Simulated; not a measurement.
CoS:

```
CELL_PARAMETERS angstrom
3.10980 0.00000 0.00000
0.00000 3.10980 0.00000
0.00000 0.00000 3.10980
ATOMIC_POSITIONS crystal
Co 0.00000 0.00000 0.00000
S 0.50000 0.50000 0.50000
```

Measurements of this composition are mostly on another form, of space group No. 194.

Base run:

- Program: an electronic-structure code
- Functional: LDA
- Potentials or basis: built-in PAW
- Cutoff: 420 eV (not typed: the program's choice for these potentials)
- k mesh: 6 × 6 × 6
- Occupations: gaussian, width 0.05 eV
- Spin: collinear spin, ferromagnetic start
- Starting moments: [2.0, 0.0] μB
- Hubbard terms: Co d U = 5 eV

Its results: band gap on the k mesh none (metal or under the smearing width); pressure -9.8 GPa; net moment 2.20 μB per cell; site moments Co +2.14; S +0.02 μB.

**Question.** The run is repeated on the same cell with these changes: functional from LDA to PBEsol; hubbard terms from Co d U = 5 eV to Co d U = 4 eV. What comes out?

**Answer.** Band gap on the k mesh none (metal or under the smearing width); pressure -7.1 GPa; net moment 2.25 μB per cell; site moments Co +2.19; S +0.02 μB.

Several settings changed at once, so the effect can't be laid on one alone.

Caveats: the magnetic or orbital state may not be the lowest; a cell with one magnetic atom can't hold antiferromagnetic order, which such compounds often take; the PAW data sets come from PBE, with cores solved anew for the run's functional, which leaves a small shift of forces and pressure.

Wall times with 2 atoms in the input: LDA+U single point, 35 s; PBEsol+U single point, 50 s. They ran on 2 threads of Arm Neoverse V2. Launch command: `dft run input.yaml --threads 2 --pin off --max-ram 5632MiB --backend cpu --events-out ev --progress --plain --runs-dir out`. Each time covers all that its run computed. The hosts were shared with other jobs. The program was a development build.
